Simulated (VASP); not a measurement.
# AlGaN2 (an interface model) in VASP: a series of runs

The runs below take AlGaN2 (an interface model) through relaxation of cell and atoms, electrostatic potential, with PBE.

All numbers are computed with VASP 6.6.1; they aren't measurements. Logs are shortened: lines on timing, memory, paths and dates and some standing lists are left out, and cuts for length are marked.

### 1 The crystal as given

The cell holds a interface, 32 atoms: a = 3.156 Å, b = 5.113 Å, c = 21.871 Å, α = 90.00°, β = 90.00°, γ = 90.00°.

### 2 Relaxation of cell and atoms, PBE

File INCAR:

```
  ALGO = Fast
  EDIFF = 1E-6
  EDIFFG = -0.02
  ENCUT = 600
  GGA = PE
  IBRION = 2
  ISIF = 3
  ISMEAR = 0
  KPAR = 8
  LASPH = T
  LATTICE_CONSTRAINTS = .FALSE. .FALSE. .TRUE.
  LCHARG = F
  LREAL = F
  LWAVE = F
  NELM = 60
  NSW = 60
  PREC = Accurate
  SIGMA = 0.05
```

File KPOINTS:

```
k-points
0
Gamma
  7 4 1
```

File POSCAR:

```
AlGaN2
1.0
    3.1561577557      0.0000000000      0.0000000000
    0.0000000000      5.1129755643      0.0000000000
    0.0000000000      0.0000000000     21.8707246352
Al N Ga
8 16 8
Direct
    0.0000000000      0.0000000000      0.0811163764
    0.5000000000      0.0000000000      0.2027909409
    0.5000000000      0.5000000000      0.0405581882
    0.0000000000      0.5000000000      0.1622327527
    0.0000000000      0.0000000000      0.3244655055
    0.5000000000      0.0000000000      0.4461400700
    0.5000000000      0.5000000000      0.2839073173
    0.0000000000      0.5000000000      0.4055818818
    0.0000000000      0.6220000000      0.0811163764
    0.5000000000      0.6220000000      0.2027909409
    0.5000000000      0.1220000000      0.0405581882
    0.0000000000      0.1220000000      0.1622327527
    0.0000000000      0.6220000000      0.3244655055
    0.5000000000      0.6220000000      0.4461400700
    0.5000000000      0.1220000000      0.2839073173
    0.0000000000      0.1220000000      0.4055818818
    0.0000000000      0.6220000000      0.5722485485
    0.5000000000      0.6220000000      0.7005739839
    0.5000000000      0.1220000000      0.5294734033
    0.0000000000      0.1220000000      0.6577988388
    0.0000000000      0.6220000000      0.8288994194
    0.5000000000      0.6220000000      0.9572248548
    0.5000000000      0.1220000000      0.7861242742
    0.0000000000      0.1220000000      0.9144497097
    0.0000000000      0.0000000000      0.5722485485
    0.5000000000      0.0000000000      0.7005739839
    0.5000000000      0.5000000000      0.5294734033
    0.0000000000      0.5000000000      0.6577988388
    0.0000000000      0.0000000000      0.8288994194
    0.5000000000      0.0000000000      0.9572248548
    0.5000000000      0.5000000000      0.7861242742
    0.0000000000      0.5000000000      0.9144497097
```

Potentials or basis: VASP PAW PBE potentials, release 64 (Al, N, Ga_d).

The run is started by

```sh
$ cat potpaw_PBE.64/Al/POTCAR potpaw_PBE.64/N/POTCAR potpaw_PBE.64/Ga_d/POTCAR > POTCAR
$ mpirun -np 8 vasp_std > vasp.out
```

OUTCAR:

```text
EDIFF = 1E-6
   EDIFFG = -0.02
   ENCUT = 600
   GGA = PE
   IBRION = 2
   ISIF = 3
   ISMEAR = 0
   LASPH = T
   LREAL = F
   NELM = 60
   NSW = 60
   PREC = Accurate

 ion  position               nearest neighbor table
   1  0.000  0.000  0.081-  12 1.88  11 1.91  11 1.91   9 1.93   2 3.09   2 3.09   4 3.11   4 3.11
                             3 3.13   3 3.13   3 3.13   3 3.13  30 3.14  30 3.14
   2  0.500  0.000  0.203-  15 1.88  12 1.91  12 1.91  10 1.93   1 3.09   1 3.09   5 3.09   5 3.09
                             7 3.11   7 3.11   4 3.13   4 3.13   4 3.13   4 3.13
   3  0.500  0.500  0.041-   9 1.91   9 1.91  22 1.93  11 1.93   4 3.09   4 3.09   1 3.13   1 3.13
                             1 3.13   1 3.13  30 3.14  30 3.14
   4  0.000  0.500  0.162-   9 1.88  10 1.91  10 1.91  12 1.93   3 3.09   3 3.09   7 3.09   7 3.09
                             1 3.11   1 3.11   2 3.13   2 3.13   2 3.13   2 3.13
   5  0.000  0.000  0.324-  16 1.88  15 1.91  15 1.91  13 1.93   6 3.09   6 3.09   2 3.09   2 3.09
                             8 3.11   8 3.11   7 3.13   7 3.13   7 3.13   7 3.13
   6  0.500  0.000  0.446-  16 1.91  16 1.91  19 1.93  14 1.93   5 3.09   5 3.09   8 3.13   8 3.13
                             8 3.13   8 3.13  27 3.14  27 3.14
   7  0.500  0.500  0.284-  10 1.88  13 1.91  13 1.91  15 1.93   8 3.09   8 3.09   4 3.09   4 3.09
                             2 3.11   2 3.11   5 3.13   5 3.13   5 3.13   5 3.13
   8  0.000  0.500  0.406-  13 1.88  14 1.91  14 1.91  16 1.93   7 3.09   7 3.09   5 3.11   5 3.11
                             6 3.13   6 3.13   6 3.13   6 3.13  27 3.14  27 3.14
   9  0.000  0.622  0.081-   4 1.88   3 1.91   3 1.91   1 1.93
  10  0.500  0.622  0.203-   7 1.88   4 1.91   4 1.91   2 1.93
  11  0.500  0.122  0.041-   1 1.91   1 1.91  30 1.93   3 1.93
  12  0.000  0.122  0.162-   1 1.88   2 1.91   2 1.91   4 1.93
  13  0.000  0.622  0.324-   8 1.88   7 1.91   7 1.91   5 1.93
  14  0.500  0.622  0.446-   8 1.91   8 1.91  27 1.93   6 1.93
[... 18 lines left out ...]
  31  0.500  0.500  0.786-  23 1.93  21 1.94  21 1.94  18 1.97
  32  0.000  0.500  0.914-  24 1.93  22 1.94  22 1.94  21 1.97

  LATTYP: Found a simple orthorhombic cell.
 ALAT       =     3.1561577557
 B/A-ratio  =     1.6200000000
 C/A-ratio  =     6.9295410205

  Lattice vectors:

 A1 = (   3.1561577557,   0.0000000000,   0.0000000000)
 A2 = (   0.0000000000,   5.1129755643,   0.0000000000)
 A3 = (   0.0000000000,   0.0000000000,  21.8707246352)

Analysis of symmetry for initial positions (statically):
=====================================================================
 Subroutine PRICEL returns:
 Original cell was already a primitive cell.

 Routine SETGRP: Setting up the symmetry group for a
 simple orthorhombic supercell.

 Subroutine GETGRP returns: Found  4 space group operations
 (whereof  2 operations were pure point group operations)
 out of a pool of  8 trial point group operations.

The static configuration has the point symmetry C_1h.
 The point group associated with its full space group is C_2v.

Analysis of symmetry for dynamics (positions and initial velocities):
=====================================================================
 Subroutine PRICEL returns:
 Original cell was already a primitive cell.

 Routine SETGRP: Setting up the symmetry group for a
 simple orthorhombic supercell.

 Subroutine GETGRP returns: Found  4 space group operations
 (whereof  2 operations were pure point group operations)
 out of a pool of  8 trial point group operations.

The dynamic configuration has the point symmetry C_1h.
 The point group associated with its full space group is C_2v.

 Subroutine INISYM returns: Found  4 space group operations
 (whereof  2 operations are pure point group operations),
 and found     1 'primitive' translations

----------------------------------------------------------------------------------------

                                     Primitive cell

  volume of cell :     352.9357

  direct lattice vectors                    reciprocal lattice vectors
     3.156157756  0.000000000  0.000000000     0.316840943  0.000000000  0.000000000
     0.000000000  5.112975564  0.000000000     0.000000000  0.195580829  0.000000000
     0.000000000  0.000000000 21.870724635     0.000000000  0.000000000  0.045723222

  length of vectors
     3.156157756  5.112975564 21.870724635     0.316840943  0.195580829  0.045723222

  position of ions in fractional coordinates (direct lattice)
     0.000000000  0.000000000  0.081116376
     0.500000000  0.000000000  0.202790941
     0.500000000  0.500000000  0.040558188
     0.000000000  0.500000000  0.162232753
     0.000000000  0.000000000  0.324465506
     0.500000000  0.000000000  0.446140070
[... 24 lines left out ...]
     0.500000000  0.500000000  0.786124274
     0.000000000  0.500000000  0.914449710

[... 54 lines left out ...]
     0.000000000  0.000000000  0.000000000

 Subroutine IBZKPT returns following result:
 ===========================================

 Found     12 irreducible k-points:

 Following reciprocal coordinates:
            Coordinates               Weight
  0.000000  0.000000  0.000000      1.000000
  0.142857  0.000000  0.000000      2.000000
  0.285714  0.000000  0.000000      2.000000
  0.428571  0.000000  0.000000      2.000000
  0.000000  0.250000  0.000000      2.000000
  0.142857  0.250000  0.000000      4.000000
  0.285714  0.250000  0.000000      4.000000
  0.428571  0.250000  0.000000      4.000000
  0.000000  0.500000  0.000000      1.000000
  0.142857  0.500000  0.000000      2.000000
  0.285714  0.500000  0.000000      2.000000
  0.428571  0.500000  0.000000      2.000000
   k-points           NKPTS =     12   k-points in BZ     NKDIM =     12   number of bands    NBANDS=    124
   number of dos      NEDOS =    301   number of ions     NIONS =     32
   total plane-waves  NPLWV = 211680
   dimension x,y,z NGX =    28 NGY =   42 NGZ =  180
   dimension x,y,z NGXF=    56 NGYF=   84 NGZF=  360
   ions per type =               8  16   8
   NGX,Y,Z   is equivalent  to a cutoff of  14.75, 13.66, 13.68 a.u.
   NGXF,Y,Z  is equivalent  to a cutoff of  29.50, 27.31, 27.36 a.u.
 SYSTEM =  unknown system
   PREC   = accura    normal or accurate (medium, high low for compatibility)
   ISTART =      0    job   : 0-new  1-cont  2-samecut
   ICHARG =      2    charge: 1-file 2-atom 10-const
   ISPIN  =      1    spin polarized calculation?
   LNONCOLLINEAR =      F non collinear calculations
   LSORBIT =      F    spin-orbit coupling
   LASPH  =      T    aspherical Exc in radial PAW
   ENCUT  =  600.0 eV  44.10 Ry    6.64 a.u.   6.30 10.21 43.68*2*pi/ulx,y,z
   NELM   =     60;   NELMIN=  2; NELMDL= -5     # of ELM steps
   EDIFF  = 0.1E-05   stopping-criterion for ELM
   LREAL  =      F    real-space projection
   EDIFFG = -.2E-01   stopping-criterion for IOM
   NSW    =     60    number of steps for IOM
   IBRION =      2    ionic relax: 0-MD 1-quasi-New 2-CG
   NFREE  =      1    steps in history (QN), initial steepest desc. (CG)
   ISIF   =      3    stress and relaxation
   ISYM   =      2    0-nonsym 1-usesym 2-fastsym
   POTIM  = 0.5000    time-step for ionic-motion
   TEBEG  =    0.0;   TEEND  =   0.0 temperature during run
   PSTRESS=    0.0 pullay stress
   NELECT =     208.0000    total number of electrons
   NUPDOWN=      -1.0000    fix difference up-down
   EMIN   =  10.00;   EMAX   =-10.00  energy-range for DOS
   EFERMI =   0.00;   METHOD = LEGACY
   ISMEAR =     0;   SIGMA  =   0.05  broadening in eV -4-tet -1-fermi 0-gaus
   EFERMI_NEDOS =   21; number of points for ismear=-14 and -15
   IALGO  =     68    algorithm
   IMIX   =      4    mixing-type and parameters
     AMIX     =   0.40;   BMIX     =  1.00
     AMIX_MAG =   1.60;   BMIX_MAG =  1.00
  volume/ion in A,a.u.               =      11.03        74.43
  Fermi-wavevector in a.u.,A,eV,Ry     =   1.372558  2.593759 25.632231  1.883916
  Thomas-Fermi vector in A             =   2.498154
   LORBIT       =      0    0 simple, 1 ext, 2 COOP (PROOUT), +10 PAW based schemes
   GGA     = PE    functional components
   LHFCALC =     F    Hartree Fock is set to
   AEXX    =    0.0000 exact exchange contribution
   IVDW    =     0    specifies the selected vdW correction
   LEPSILON=     F    determine dielectric tensor
   LRPA    =     F    only Hartree local field effects (RPA)
 conjugate gradient relaxation of ions
 non-spin polarized calculation
 RMM-DIIS sequential band-by-band and
 Gauss-broadening in eV      SIGMA  =   0.05
  energy-cutoff  :      600.00
  volume of cell :      352.94
 maximum number of plane-waves:     11852
 NGX is ok and might be reduce to    28
   NGX = 13   NGY = 21   NGZ = 87

--------------------------------------- Ionic step        1  -------------------------------------------

 number of electron     208.0000005 magnetization

 Free energy of the ion-electron system (eV)
  ---------------------------------------------------
  ext. energy  EPLUGINS =         0.00000000
  ---------------------------------------------------
  free energy    TOTEN  =      -216.02559716 eV

  energy without entropy =     -216.02559716  energy(sigma->0) =     -216.02559716

------------------------ aborting loop because EDIFF is reached ----------------------------------------

  FORCE on cell =-STRESS in cart. coord.  units (eV):
  Direction    XX          YY          ZZ          XY          YZ          ZX
  --------------------------------------------------------------------------------------
  -------------------------------------------------------------------------------------
  Total        5.6694186      5.9204733      6.1127300      0.0000000      0.0000000      0.0000000
  in kB       25.7367387     26.8764199     27.7491834      0.0000000      0.0000000      0.0000000
  external PRESSURE =      26.7874473 kB  Pullay stress =       0.0000000 kB
[... 179 lines left out ...]
  FREE ENERGIE OF THE ION-ELECTRON SYSTEM (eV)
  ---------------------------------------------------
  free  energy   TOTEN  =      -216.1323828038 eV

  energy  without entropy=     -216.1323828038  energy(sigma->0) =     -216.13238280

[... ionic steps 4 to 8 ...]

--------------------------------------- Ionic step        9  -------------------------------------------

 number of electron     208.0000013 magnetization

------------------------ aborting loop because EDIFF is reached ----------------------------------------
[... 127 lines left out ...]
--------------------------------------- Ionic step       11  -------------------------------------------

 number of electron     208.0000009 magnetization

 Free energy of the ion-electron system (eV)
  ---------------------------------------------------
  ext. energy  EPLUGINS =         0.00000000
  ---------------------------------------------------
  free energy    TOTEN  =      -216.15218524 eV

  energy without entropy =     -216.15218524  energy(sigma->0) =     -216.15218524

 E-fermi :   6.0853     XC(G=0): -11.2275

 val. band max:        5.8343335082   @ k =   0.0000   0.0000   0.0000
 cond. band min:       8.2073777006   @ k =   0.0000   0.0000   0.0000
 fundamental gap:      2.3730441923
 Fermi energy:         6.0852767626

 k-point     1 :       0.0000    0.0000    0.0000
  band No.  band energies     occupation
      1     -10.0549      2.00000
      2      -9.8418      2.00000
      3      -9.6848      2.00000
      4      -9.4132      2.00000
      5      -9.3844      2.00000
      6      -9.1925      2.00000
[... 1417 lines left out ...]
    115      11.1942      0.00000
    116      11.1942      0.00000
 [bands above 116 left out]

------------------------ aborting loop because EDIFF is reached ----------------------------------------

  FORCE on cell =-STRESS in cart. coord.  units (eV):
  Direction    XX          YY          ZZ          XY          YZ          ZX
  --------------------------------------------------------------------------------------
  -------------------------------------------------------------------------------------
  Total        3.8061415      3.4900101     -0.1005382      0.0000000      0.0000000      0.0000000
  in kB       17.1392118     15.7156588     -0.4527278      0.0000000      0.0000000      0.0000000
  external PRESSURE =      10.8007143 kB  Pullay stress =       0.0000000 kB
[... 47 lines left out ...]
  FREE ENERGIE OF THE ION-ELECTRON SYSTEM (eV)
  ---------------------------------------------------
  free  energy   TOTEN  =      -216.1521852447 eV

  energy  without entropy=     -216.1521852447  energy(sigma->0) =     -216.15218524

 reached required accuracy - stopping structural energy minimisation
```

Run time: 29 min. Hardware: 8 MPI ranks of Intel Xeon Platinum 8488C (Sapphire Rapids), shared host; peak memory 0.85 GiB.

Results:

| Item | Value |
| --- | --- |
| Free energy | -216.1522 eV |
| Relaxed volume | 11.12 Å³/atom |
| Relaxed cell | a = 3.156 Å, b = 5.113 Å, c = 22.048 Å, α = 90.00°, β = 90.00°, γ = 90.00° |
| Space group after relaxing (to 0.05 Å) | Pmc2_1 (No. 26) |
| Energy gained by relaxing | 4.0 meV/atom |
| Ionic steps | 11 |
| Pressure after relaxing | 1.1 GPa |
| Largest force after relaxing | 0.018 eV/Å |
| Band gap on the k mesh | 2.37 eV, direct |

Forces in eV/Å, atoms in the order of the input:
```
Al   0.000  0.002  0.018
Al   0.000  0.003  0.011
Al   0.000  0.013 -0.003
Al   0.000  0.012  0.013
Al   0.000  0.012 -0.013
Al   0.000  0.013  0.003
Al   0.000  0.003 -0.011
Al   0.000  0.002 -0.018
N    0.000  0.000 -0.002
N    0.000  0.014  0.005
N    0.000  0.013 -0.011
N    0.000  0.006 -0.008
N    0.000  0.006  0.008
N    0.000  0.013  0.011
N    0.000  0.014 -0.005
N    0.000  0.000  0.002
N    0.000 -0.002 -0.004
N    0.000 -0.015 -0.007
N    0.000 -0.013  0.001
N    0.000 -0.006 -0.017
N    0.000 -0.006  0.017
N    0.000 -0.013 -0.001
N    0.000 -0.015  0.007
N    0.000 -0.002  0.004
Ga   0.000 -0.004 -0.005
Ga   0.000 -0.003 -0.007
Ga   0.000 -0.010  0.004
Ga   0.000 -0.011  0.013
Ga   0.000 -0.011 -0.013
Ga   0.000 -0.010 -0.004
Ga   0.000 -0.003  0.007
Ga   0.000 -0.004  0.005
```

Stress tensor (GPa, compression positive):
```
 1.71  0.00  0.00
 0.00  1.57  0.00
 0.00  0.00 -0.05
```

The path:
```tsv
step	energy change (eV)	largest force (eV/Å)	pressure (GPa)	volume (Å³)
1	0.0000	0.8024	2.68	352.94
2	-0.0870	0.5262	0.93	356.19
3	-0.1068	0.3078	1.45	355.20
4	-0.1211	0.1701	1.08	355.78
5	-0.1220	0.1590	1.15	355.66
6	-0.1248	0.0557	1.13	355.71
7	-0.1248	0.0570	1.13	355.71
8	-0.1259	0.0366	1.05	355.86
9	-0.1260	0.0493	1.04	355.90
10	-0.1265	0.0226	1.07	355.83
11	-0.1266	0.0182	1.08	355.80
```

Final structure:
```xyz
32
Lattice="3.1562 0.0000 0.0000 0.0000 5.1130 0.0000 0.0000 0.0000 22.0482" Properties=species:S:1:pos:R:3 pbc="T T T"
Al    0.0000    0.0031    1.7825
Al    1.5781    0.0019    4.4688
Al    1.5781    2.5610    0.8878
Al    0.0000    2.5595    3.5717
Al    0.0000    0.0030    7.1591
Al    1.5781    0.0046    9.8430
Al    1.5781    2.5584    6.2620
Al    0.0000    2.5596    8.9483
N     0.0000    3.1884    1.7682
N     1.5781    3.1796    4.4579
N     1.5781    0.6414    0.9191
N     0.0000    0.6252    3.5851
N     0.0000    3.1817    7.1457
N     1.5781    3.1979    9.8117
N     1.5781    0.6231    6.2729
N     0.0000    0.6319    8.9626
N     0.0000    3.1661   12.6441
N     1.5781    3.1735   15.4674
N     1.5781    0.5987   11.6438
N     0.0000    0.6151   14.4870
N     0.0000    3.1715   18.2920
N     1.5781    3.1551   21.1352
N     1.5781    0.6170   17.3115
N     0.0000    0.6096   20.1348
Ga    0.0000    0.0048   12.6259
Ga    1.5781    0.0060   15.4525
Ga    1.5781    2.5566   11.6773
Ga    0.0000    2.5615   14.5029
Ga    0.0000    0.0050   18.2761
Ga    1.5781    0.0001   21.1016
Ga    1.5781    2.5624   17.3264
Ga    0.0000    2.5612   20.1531
```

Levels at points of the mesh, in eV from the valence-band top:
```csv
k point,band 102,band 103,band 104,band 105,band 106,band 107
"(0.00, 0.00, 0.00)",-0.21,-0.04,0.00,2.37,3.40,3.74
"(0.00, 0.50, 0.00)",-0.83,-0.56,-0.56,4.47,4.47,4.54
```

[end of part 1 of 2]
